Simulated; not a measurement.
# Ac2O3 (La2O3-type structure)

Level of theory: DFT, PBE, scalar-relativistic, no spin polarisation; plane waves to 600 eV with PAW datasets, Γ-centred 6×6×4 mesh, 0.05 eV Gaussian smearing; PAW files: the program's generated set soft_2.

```cif
data_structure
_symmetry_space_group_name_H-M 'P-3m1'
_symmetry_Int_Tables_number 164
_cell_length_a 4.0998
_cell_length_b 4.0998
_cell_length_c 6.3824
_cell_angle_alpha 90.000
_cell_angle_beta 90.000
_cell_angle_gamma 120.000
_cell_volume 92.91
loop_
_atom_site_label
_atom_site_type_symbol
_atom_site_symmetry_multiplicity
_atom_site_Wyckoff_symbol
_atom_site_fract_x
_atom_site_fract_y
_atom_site_fract_z
_atom_site_occupancy
Ac1 Ac 2 d 0.33333 0.66667 0.24679 1
O1 O 1 a 0.00000 0.00000 0.00000 1
O2 O 2 d 0.33333 0.66667 0.64348 1
```

The compound is reported in the structure type of the start.

The cell above was scaled in volume, and shape and atoms were relaxed at each volume within its symmetry. Energies are counted from the cell above.

Cell and atoms are those of this level's equilibrium.

```
V (Å³/atom)  ΔE (meV/atom)  P from the stress (GPa)
     17.559          18.32                     6.01
     17.838           9.46                     4.21
     18.210           2.29                     2.01
     18.581           0.00                     0.00
     18.953           2.15                    -1.83
     19.325           8.34                    -3.49
     19.882          24.42                    -5.70
     20.439          47.63                    -7.59
```

Task: Do the energies and the pressures agree? Compare −ΔE/ΔV between neighbouring points (1 meV/Å³ = 0.1602 GPa) with the mean of their pressures.

Result: 
```json
{"interval (Å³/atom)": "17.56 to 17.84", "−ΔE/ΔV (GPa)": "5.1", "mean P (GPa)": "5.1"}
{"interval (Å³/atom)": "17.84 to 18.21", "−ΔE/ΔV (GPa)": "3.1", "mean P (GPa)": "3.1"}
{"interval (Å³/atom)": "18.21 to 18.58", "−ΔE/ΔV (GPa)": "1.0", "mean P (GPa)": "1.0"}
{"interval (Å³/atom)": "18.58 to 18.95", "−ΔE/ΔV (GPa)": "-0.9", "mean P (GPa)": "-0.9"}
{"interval (Å³/atom)": "18.95 to 19.32", "−ΔE/ΔV (GPa)": "-2.7", "mean P (GPa)": "-2.7"}
{"interval (Å³/atom)": "19.32 to 19.88", "−ΔE/ΔV (GPa)": "-4.6", "mean P (GPa)": "-4.6"}
{"interval (Å³/atom)": "19.88 to 20.44", "−ΔE/ΔV (GPa)": "-6.7", "mean P (GPa)": "-6.6"}
```
They differ by 0.03 GPa at most.

Task: What do the two routes give for V0, B0 and B0′?

Result: A third-order Birch–Murnaghan fit of the energies: V0 = 18.58 Å³/atom, B0 = 96 GPa, B0′ = 3.8. A polynomial of P in ln V, with B = −dP/d ln V at P = 0: V0 = 18.58 Å³/atom, B0 = 96 GPa, B0′ = 3.7.

B0·V0 = 95.6 GPa × 18.58 Å³ = 11.09 eV/atom sets the scale: near the minimum ΔE ≈ ½ B0 V0 x², with x = V/V0 − 1, and a pressure of 1.0 GPa squeezes the volume by about 1 %. At the ends of the curve: x = −5.5 % predicts 16.8 meV/atom and the run gives 18.3; x = +10.0 % predicts 55.5 meV/atom and the run gives 47.6. The curve is steeper than the parabola on the compressed side and flatter on the expanded side: the bulk modulus rises with pressure.

These numbers lack spin–orbit coupling.

Wall time of the runs with 5 atoms in the input, where recorded: PBE fixed-volume relaxation (7 runs), 20 to 29 s each; PBE single point, 38 s. They ran on 4 threads of AMD EPYC 7R43 (Zen 3). Launch command: `dft run input.yaml --threads 4 --pin off --max-ram 8192MiB --backend cpu --events-out ev --progress --plain --runs-dir out`. Each time covers all that its run computed. The hosts were shared, so the times are rough. The program was a development build.
